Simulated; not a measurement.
# Which arrangement of a defect in rocksalt LiBr is lowest?

Calculated with an electronic-structure code (density functional theory, PAW, plane waves); no spin–orbit coupling unless a column names it. Supercell Br32Li30Al2, charge 0, a = 10.823 Å, b = 10.823 Å, c = 10.823 Å, α = 90.00°, β = 90.00°, γ = 90.00°, the single k point (¼, ¼, ¼). All starts hold the same atoms, so total energies compare directly. Each was relaxed with PBEsol in a fixed cell; other functionals are single points on PBEsol atoms.

Starts (places in fractions of the cell):
- start 1: Al started on a Li site and Al started on a Li site, 5.41 Å apart at the start at (0.500, 0.500, 0.500; 0.000, 0.500, 0.500)
- start 2: Al started on a Li site and Al started on a Li site, 3.83 Å apart at the start at (0.500, 0.500, 0.500; 0.250, 0.250, 0.500)
- start 3: Al started on a Li site and Al started on a Li site, 9.37 Å apart at the start at (0.500, 0.500, 0.500; 0.000, 0.000, 0.000)
- start 4: Al started on a Li site and Al started on a Li site, 6.63 Å apart at the start at (0.500, 0.500, 0.500; 0.250, 0.250, 0.000)

Which start is likely to end lowest, and by about how much?

PBEsol: start 2, by 0.20 eV over the next; r²SCAN: start 2, by 0.23 eV over the next.

```csv
start,PBEsol energy above the lowest (eV),r²SCAN energy above the lowest (eV),"moment (μB, PBEsol)",nearest atoms at the end (Å)
start 1,0.38,0.44,0 (no spin),"Br 2.70, Br 2.71, Br 2.89, Br 2.89"
start 2,0.00,0.00,0 (no spin),"Br 2.87, Br 2.87, Al 2.89, Br 2.92"
start 3,0.26,0.31,0 (no spin),"Br 2.88, Br 2.88, Br 2.88, Br 2.88"
start 4,0.20,0.23,0 (no spin),"Br 2.89, Br 2.89, Br 2.89, Br 2.89"
```

The functionals agree on the lowest. By r²SCAN the Boltzmann weight of the second against the lowest is about 0.07 at 1000 K, before site counts and vibrations. By r²SCAN, against the pair started farthest apart (start 3), the nearest (start 2) lies 0.31 eV lower; the far pair isn't yet free of its partner and images.

Nearest atoms count from the first placed atom, else from the first vacant site. Each end is a point of small forces, not tested as a minimum, and a lower structure may exist that no start reached.

Time and hardware: 8 timed runs behind this (inputs of 64 atoms) took 28 to 68 s of wall time each (median 46 s), on 7 threads of Arm Neoverse V2. Among them: PBEsol relaxation (3 runs), 28 to 68 s each; r2SCAN single point (4 runs), 46 to 49 s each. Launch command: `dft run in.yaml --threads 7 --pin off --max-ram 13300MiB --runs-dir r --events-out ev --progress --plain`. This isn't a like-for-like benchmark. The hosts were shared, and the program was a development build.
